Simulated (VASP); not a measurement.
Here is a VASP 6.6.1 calculation.

Contents of POSCAR:

```
TbN
1.0
    0.0000000000      2.4665025100      2.4665025100
    2.4665025100      0.0000000000      2.4665025100
    2.4665025100      2.4665025100      0.0000000000
Tb N
1 1
Direct
    0.5000000000      0.5000000000      0.5000000000
    0.0000000000      0.0000000000      0.0000000000
```

INCAR.step1

```
PREC     = Accurate       # precision mode
ENCUT    = 520            # plane-wave cutoff, eV
ISMEAR   = 0              # smearing method
SIGMA    = 0.05           # smearing width, eV
LREAL    = False          # projectors in reciprocal space
LASPH    = True           # aspherical terms in the spheres
NELM     = 150            # most SCF steps
ISPIN    = 2              # spin polarisation
MAGMOM   = 6.59 -0.11     # initial moments
LMAXMIX  = 6              # l up to which the mixer works
LDAU     = True           # DFT+U
LDAUTYPE = 2            
LDAUL    = 3 -1           # shell
LDAUU    = 4 0            # U, eV
LDAUJ    = 0 0          
NBANDS   = 23             # bands
GGA      = PE             # functional
ALGO     = Normal         # electronic algorithm
EDIFF    = 1E-4           # SCF threshold, eV
LWAVE    = True           # write WAVECAR
LCHARG   = False          # write CHGCAR
```

File INCAR.step2:

```
PREC     = Accurate       # precision mode
ENCUT    = 520            # plane-wave cutoff, eV
EDIFF    = 1E-6           # SCF threshold, eV
ISMEAR   = 0              # smearing method
SIGMA    = 0.05           # smearing width, eV
LREAL    = False          # projectors in reciprocal space
LASPH    = True           # aspherical terms in the spheres
NELM     = 150            # most SCF steps
ALGO     = Normal         # electronic algorithm
ISIF     = 2              # what is computed and relaxed
LWAVE    = False          # write WAVECAR
LCHARG   = False          # write CHGCAR
ISPIN    = 2              # spin polarisation
MAGMOM   = 6.59 -0.11     # initial moments
LORBIT   = 11             # projections on sites
LMAXMIX  = 6              # l up to which the mixer works
LDAU     = True           # DFT+U
LDAUTYPE = 2            
LDAUL    = 3 -1           # shell
LDAUU    = 4 0            # U, eV
LDAUJ    = 0 0          
LDAUPRINT= 1            
METAGGA  = R2SCAN         # meta-GGA
LMIXTAU  = True         
NBANDS   = 23             # bands
ISTART   = 1
```

Contents of KPOINTS:

```
Automatic mesh
0
Gamma
  7 7 7
```

Potentials or basis: VASP PAW PBE potentials, release 64 (Tb, N).

Command:

```console
$ cat potpaw_PBE.64/Tb/POTCAR potpaw_PBE.64/N/POTCAR > POTCAR
$ cp INCAR.step1 INCAR
$ mpirun -np 1 vasp_std > vasp.out
$ cp INCAR.step2 INCAR
$ mpirun -np 1 vasp_std > vasp.out
```

Problem. Estimate the net moment.

Solution. 6.00 μB per cell.

Problem. Predict the band gap on the k mesh.

Solution. None (metal or under the smearing width).

Problem. Estimate the site moments.

Solution. Tb +5.89; N -0.10 μB.

Eigenvalues of the final occupation matrices:
| site | spin | trace | eigenvalues |
| --- | --- | --- | --- |
| site 1 f | 1 | 6.95 | 0.99 0.99 0.99 0.99 0.99 0.99 0.99 |
| site 1 f | 2 | 1.03 | 0.00 0.00 0.00 0.02 0.02 0.02 0.98 |

Caveat: the magnetic or orbital state may not be the lowest; spin-orbit coupling is left out, which moves the levels of the heavy elements. The state reached can hang on the start; a lower one may exist.

The r2SCAN+U single point behind this (2 atoms in its input) took 4.9 min of wall time on one MPI rank of Intel Xeon Platinum 8375C (Ice Lake). The host was shared with other jobs, which can slow a run.
